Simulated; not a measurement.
Runs of the program on AgAu. The structure is tetragonal, space group P4/mmm (No. 123). Conventional cell: a = 2.918 Å, b = 2.918 Å, c = 4.190 Å, α = 90.00°, β = 90.00°, γ = 90.00°. Ag (site symmetry 4/mmm) is surrounded by 4 Ag at 2.92 Å and 8 Au at 2.94 Å. Au (site symmetry 4/mmm) has 4 Au at 2.92 Å and 8 Ag at 2.94 Å as nearest neighbours. The cell was built by a generator and needn't be a form met in nature.

| task | level | spin | cell | k mesh | gap on the mesh (eV) | pressure (GPa) | relaxed volume (Å³/atom) |
| --- | --- | --- | --- | --- | --- | --- | --- |
| single point | PBE0 | SOC, no magnetisation | as given | 4 × 4 × 3 | none | -2.7 | - |
| relaxation of cell and atoms | PBEsol0 | off | relaxed | 5 × 5 × 3 | none | 0.0 | (b) |
| relaxation of cell and atoms | PBE0 | off | relaxed | 5 × 5 × 3 | none | 0.0 | 17.59 |
| single point | PBEsol0 | off | as given | 5 × 5 × 3 | none | (a) | - |
| single point | PBE0 | off | as given | 5 × 5 × 3 | none | -1.5 | - |

Alike in all rows: potentials or basis built-in PAW; cutoff (eV) 420; smearing fermi-dirac 0.05 eV; the mesh is coarse, so values aren't converged.

Problem. Fill in the values left out.

Solution. (a) -6.8; (b) 16.85.

Caveats: all runs use coarse meshes; the PAW data sets come from PBE, with cores solved anew for the run's functional, which leaves a small shift of forces and pressure; the thresholds are loose for stress (some runs); the plane-wave basis is chosen anew once the cell has moved, so the energies of steps on either side of that aren't comparable (some runs).

A k mesh can miss the band edges, and rows without SOC leave out spin-orbit coupling on Ag, Au.

A gap of «none» marks a metal or a gap under the smearing width.

Wall time of the runs with 2 atoms in the input: PBE0 single point, 35 s; PBEsol0 single point, 35 s; PBE0 single point with spin-orbit coupling, 48 s; PBE0 cell relaxation, 82 s; PBEsol0 cell relaxation, 2 min. They ran on one NVIDIA H100 GPU, with 2 threads of AMD EPYC 7R13 (Zen 3). The times give a sense of scale, and aren't a controlled comparison. The hosts were shared, so the times are rough. The program was a development build.
